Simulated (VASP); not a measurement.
## Te2Mo: single point with PBE+D3(BJ)

Slab: Te2Mo, a slab with vacuum.

```
Mo Te
1.0
     3.50438    0.00000    0.00000
    -1.75219    3.03488    0.00000
     0.00000    0.00000   32.00000
Mo Te
1 2
Direct
  0.00000 0.00000 0.50000
  0.33333 0.66667 0.55677
  0.33333 0.66667 0.44323
```

The cell was built by a generator and needn't be a form met in nature.

* Program: VASP 6.6.1
* Task: single point
* Functional: PBE
* Dispersion: D3(BJ)
* Potentials or basis: VASP PAW PBE potentials, release 64 (Mo_sv, Te)
* Cutoff: 520 eV
* k mesh: 9 × 9 × 1
* Occupations: gaussian, width 0.02 eV
* Spin: no spin polarisation
* Dipole correction: yes
* Further INCAR settings: ALGO = Fast; EDIFF = 1e-07; NBANDS = 20

```json
{
 "Largest force": "0.013 eV/Å",
 "Band gap on the k mesh": "1.19 eV, direct",
 "Dispersion energy per atom": "-0.401 eV",
 "Ionisation potential of the upper face": "4.84 eV"
}
```

Forces in eV/Å, atoms in the order of the input:
```
Mo   0.000  0.000  0.000
Te   0.000  0.000  0.013
Te   0.000  0.000 -0.013
```

Levels at points of the mesh, in eV from the valence-band top:
| k point | band 11 | band 12 | band 13 | band 14 | band 15 | band 16 |
| --- | --- | --- | --- | --- | --- | --- |
| (0.00, 0.00, 0.00) | -0.82 | -0.82 | -0.58 | 3.20 | 3.20 | 3.48 |

Run time: 4.1 min on 1 thread of Intel(R) Xeon(R) Platinum 8259CL CPU @ 2.50GHz (Skylake/Cascade Lake) (shared host), peak memory 0.47 GiB.

Caveat: spin-orbit coupling is left out, which moves the levels of the heavy elements. Expect the measured gap to be larger: semilocal functionals such as PBE lack the derivative discontinuity.
